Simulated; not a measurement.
# Structure search for Bi2Pb3

Level of theory: DFT PBE, scalar-relativistic, plane waves, PAW. All cells share a 420 eV cutoff and Γ-centred k meshes spaced at most about 0.3 Å⁻¹ (about 0.25 or finer for metals, 2π included). No spin polarisation.

Energies over the elements count from the elements' standard structures at the same level, with no fitted energy shifts.

Temperature and zero-point effects are left out. The comparison covers the computed candidates alone. For metals, differences of a few meV/atom aren't resolved. Spin–orbit coupling, which can matter for Bi and Pb, is left out.

Invented guesses were relaxed alike, and ends that match in structure were merged. ΔE counts from the first row. Coordination counts all near atoms (those within 1.25 times the shortest distance at each site; a plus sign parts nearer from farther groups; a slash parts the counts of unlike sites).

```tsv
#	reached from	type and space group	atoms	Å³/atom	coordination	ΔE (meV/atom)	gap on mesh (eV)
1	a relaxed cell, shaken at random and relaxed again	P-1 (No. 2)	5	35.8	Bi 8, Pb 8	0	0.00
2	random cell	Pmmm (No. 47)	5	36.3	Bi 7, Pb 7/8	35	0.00
3	Ni3S2 type (R32)	R32 (No. 155)	5	40.8	Bi 6, Pb 8	37	0.00
4	random cell	P4mm (No. 99)	5	36.2	Bi 7, Pb 7/8	44	0.00
5	random cell	P4mm (No. 99)	5	39.4	Bi 5/8, Pb 1+8/10	59	0.00
6	random cell	P6_3/mmc (No. 194)	10	34.7	Bi 1+9, Pb 2+6/3+6/5+6	86	0.00
7	random cell	P-6m2 (No. 187)	5	40.9	Bi 4+1, Pb 6/8	96	0.00
```

The lowest: Space group P-1 (No. 2), triclinic, a = 4.626 Å, b = 5.064 Å, c = 7.827 Å, α = 85.2°, β = 78.7°, γ = 89.9°. Bi is surrounded by 5 Pb at 3.25–3.39 Å, 1 Bi at 3.39 Å and 2 Pb at 3.61–3.63 Å; Pb on a site of symmetry 1 has 3 Bi at 3.25–3.37 Å, 3 Pb at 3.33–3.60 Å and 2 Bi at 3.61–3.63 Å; around Pb on a site of symmetry -1 lie 4 Pb at 3.33–3.46 Å and 4 Bi at 3.39 Å. Its energy over the elements is +0.07 eV/atom. It can't be a ground state, since the elements alone are lower. An observed structure of this formula, if there is one, may be missing.

```
CELL_PARAMETERS angstrom
4.62633 0.00000 0.00000
0.00846 5.06401 0.00000
1.52991 0.65382 7.64767
ATOMIC_POSITIONS crystal
Bi 0.89483 0.89345 0.32118
Bi 0.10517 0.10655 0.67882
Pb 0.60081 0.55585 0.70493
Pb 0.39920 0.44415 0.29507
Pb 0.50000 0.00000 0.00000
```

The second: Space group Pmmm (No. 47), orthorhombic, a = 4.708 Å, b = 4.805 Å, c = 8.027 Å. Around Bi lie 1 Bi at 3.14 Å and 6 Pb at 3.36–3.39 Å; around Pb on a site of symmetry mm2 lie 3 Pb at 3.29–3.37 Å and 4 Bi at 3.36 Å; Pb on a site of symmetry mmm is surrounded by 4 Pb at 3.37 Å and 4 Bi at 3.39 Å. Counting all near atoms, the first has Bi 8, Pb 8 and the second has Bi 7, Pb 7/8. Cells relaxed within their symmetry can be saddle points.

```
Bi Pb
1.0
     4.70848    0.00000    0.00000
     0.00000    4.80476    0.00000
     0.00000    0.00000    8.02715
Bi Pb
2 3
Direct
  0.00000 0.00000 0.69582
  0.00000 0.00000 0.30418
  0.50000 0.50000 0.29524
  0.50000 0.50000 0.70476
  0.50000 0.00000 0.00000
```

Some candidate types were left out of the draw beforehand, so a known form may be missing.
